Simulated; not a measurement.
# K3H2: from a trial structure to a relaxed crystal

Theory: DFT PBE, scalar-relativistic, plane waves, PAW. Cutoff 420 eV, Γ-centred k mesh, Gaussian smearing, no spin polarisation in the final step.

The start puts K3H2 on the sites of a reported Ni3S2 cell (R32, No. 155), with H in place of S, K in place of Ni, at a guessed volume.

```yaml
crystal:
  lattice:
    - [3.42086, 1.97503, 2.83278]
    - [-3.42086, 1.97503, 2.83278]
    - [0.00000, -3.95007, 2.83278]
  atoms:
    - { symbol: K, position: [0.50000, 0.24490, 0.75510] }
    - { symbol: K, position: [0.75510, 0.50000, 0.24490] }
    - { symbol: K, position: [0.24490, 0.75510, 0.50000] }
    - { symbol: H, position: [0.25210, 0.25210, 0.25210] }
    - { symbol: H, position: [0.74790, 0.74790, 0.74790] }
```

Cell and atoms relax at zero pressure; the relaxation can't lower the symmetry of the start. After a coarse first stage the cell is made exact in the group found at 0.06 Å.

Energies over the elements count from the elements' standard structures at the same level (H₂ as a molecule), with no empirical corrections.

Question: What does it relax into?

Answer: It keeps R32 (No. 155), but not the shape of the type it started on. Conventional cell: a = 7.025 Å, c = 10.967 Å. Around K lie 2 H at 2.86 Å and 2 H at 3.03 Å; H is coordinated by 3 K at 2.86 Å and 3 K at 3.03 Å.

```
K H
1.0
     3.51238    2.02787    3.65561
    -3.51238    2.02787    3.65561
     0.00000   -4.05575    3.65561
K H
3 2
Direct
  0.50000 0.18548 0.81452
  0.81452 0.50000 0.18548
  0.18548 0.81452 0.50000
  0.33470 0.33470 0.33470
  0.66530 0.66530 0.66530
```

Question: What are its volume, energy, density and gap?

Answer: The volume per atom is 31.25 Å³, the density is 1.27 g/cm³ and the energy over the elements is 0.03 eV/atom. The gap on the 6×6×6 mesh is 0 eV (a metal).

The final run used a 6×6×6 mesh on its 5-atom cell and 0.10 eV smearing. The k mesh leaves about 4 meV/atom of noise in metals. Symmetry constrained the relaxation, so the result can be a saddle point.

Cost: 3 runs of about 2.7 core-minutes in all, on Intel Xeon Platinum 8259CL (Skylake/Cascade Lake) (shared hosts).